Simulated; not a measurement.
SrCl₂ as a 1T monolayer was relaxed with 5 functionals, cell and atoms free, the symmetry of the start kept (meshes: PBE 6×6×1, r2SCAN 6×6×1, PBEsol 6×6×1, LDA 6×6×1, HSE06 6×6×1). (Calculated; spin-unpolarised; the phase may be known or hypothetical.)

The PBE result:
```yaml
crystal:
  lattice:
    - [4.45035, 0.00000, 0.00000]
    - [-2.22517, 3.85412, 0.00000]
    - [0.00000, 0.00000, 30.64340]
  atoms:
    - { symbol: Sr, position: [0.00000, 0.00000, 0.29370] }
    - { symbol: Cl, position: [0.33333, 0.66667, 0.33934] }
    - { symbol: Cl, position: [0.66667, 0.33333, 0.24806] }
```
The sheet repeats along a and b alone.

In-plane lattice: a = 4.450 Å, b = 4.450 Å, γ = 120.0°; thickness between the outer nuclei 2.80 Å. Sr is surrounded by 6 Cl at 2.93 Å; Cl is surrounded by 3 Sr at 2.93 Å.

**Question.** How does the cell change with PBEsol?

**Answer.** a = 4.382 Å; the area differs by -3.0 % from PBE's. Sr is surrounded by 6 Cl at 2.88 Å; Cl is surrounded by 3 Sr at 2.88 Å.

**Question.** How does the cell change with HSE06?

**Answer.** a = 4.438 Å; the area differs by -0.6 % from PBE's. Around Sr lie 6 Cl at 2.91 Å; around Cl lie 3 Sr at 2.91 Å.

**Question.** Held at the r2SCAN cell, what mean stress do LDA and PBE find, and does its sign point to their own minimum?

**Answer.** Yes. LDA -1.51 N/m, and its relaxed area is -5.3 % from r2SCAN's; PBE +0.24 N/m, and its relaxed area is +0.8 % from r2SCAN's. Compression counts positive, so a positive stress asks for a larger cell.

Time and hardware: 7 timed runs behind this (inputs of 3 atoms) took 3.2 to 91 s of wall time each (median 24 s), on 2 threads of AMD EPYC 7R13 (Zen 3), plus one NVIDIA H100 GPU for 5 of the runs. Of these: LDA single point, 3.2 s on 2 threads; HSE06 relaxation, 91 s on one NVIDIA H100 GPU, with 2 threads. This isn't a like-for-like benchmark. The hosts were shared with other jobs. The program was a development build.
